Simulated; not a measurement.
**Structure relaxation of In3TeP4**

Level of theory: DFT PBE, scalar-relativistic, plane waves, PAW. Cutoff 420 eV, Γ-centred k mesh, Gaussian smearing, no spin polarisation in the final step.

The start puts In3TeP4 on the sites of a reported BaMg4Si3 cell (P4/mmm, No. 123), with Te in place of Ba, In in place of Si, P in place of Mg, at a guessed volume.

```
CELL_PARAMETERS angstrom
4.73215 0.00000 0.00000
0.00000 4.73215 0.00000
0.00000 0.00000 8.84039
ATOMIC_POSITIONS crystal
In 0.00000 0.00000 0.50000
In 0.50000 0.50000 0.14270
In 0.50000 0.50000 0.85730
Te 0.00000 0.00000 0.00000
P 0.00000 0.50000 0.31760
P 0.50000 0.00000 0.31760
P 0.00000 0.50000 0.68240
P 0.50000 0.00000 0.68240
```

Cell and atoms relax at zero pressure; the relaxation can't lower the symmetry of the start. After a coarse first stage the cell is made exact in the group found at 0.06 Å.

Energies over the elements count from the elements' standard structures at the same level, with no empirical corrections.

(1) Describe the relaxed structure.

(2) What are its volume, energy, density and gap?

## Answers

(1) It keeps P4/mmm (No. 123), but not the shape of the type it started on. Conventional cell: a = 5.336 Å, c = 6.625 Å. Around In on Wyckoff site b (1 atom of the primitive cell) lie 8 P at 2.88 Å and 2 Te at 3.31 Å; around In on Wyckoff site h (2 atoms of the primitive cell) lie 4 P at 2.79 Å and 1 In at 2.83 Å; Te has 2 In at 3.31 Å and 8 P at 3.47 Å (next In at 4.03 Å); P has 1 P at 2.18 Å.

```cif
data_structure
_symmetry_space_group_name_H-M 'P4/mmm'
_symmetry_Int_Tables_number 123
_cell_length_a 5.3355
_cell_length_b 5.3355
_cell_length_c 6.6251
_cell_angle_alpha 90.000
_cell_angle_beta 90.000
_cell_angle_gamma 90.000
_cell_volume 188.60
loop_
_atom_site_label
_atom_site_type_symbol
_atom_site_symmetry_multiplicity
_atom_site_Wyckoff_symbol
_atom_site_fract_x
_atom_site_fract_y
_atom_site_fract_z
_atom_site_occupancy
In1 In 1 b 0.00000 0.00000 0.50000 1
In2 In 2 h 0.50000 0.50000 0.21337 1
Te1 Te 1 a 0.00000 0.00000 0.00000 1
P1 P 4 i 0.00000 0.50000 0.33536 1
```

(2) The volume per atom is 23.58 Å³ and the density is 5.25 g/cm³. The energy over the elements is 0.19 eV/atom and the gap on the 8×8×6 mesh is 0 eV (a metal).

The final run used a 8×8×6 mesh on its 8-atom cell and 0.10 eV smearing. The k mesh leaves about 4 meV/atom of noise in metals. Spin–orbit coupling is left out. Symmetry constrained the relaxation, so the result can be a saddle point. The steps took roughly 7 core-minutes in all.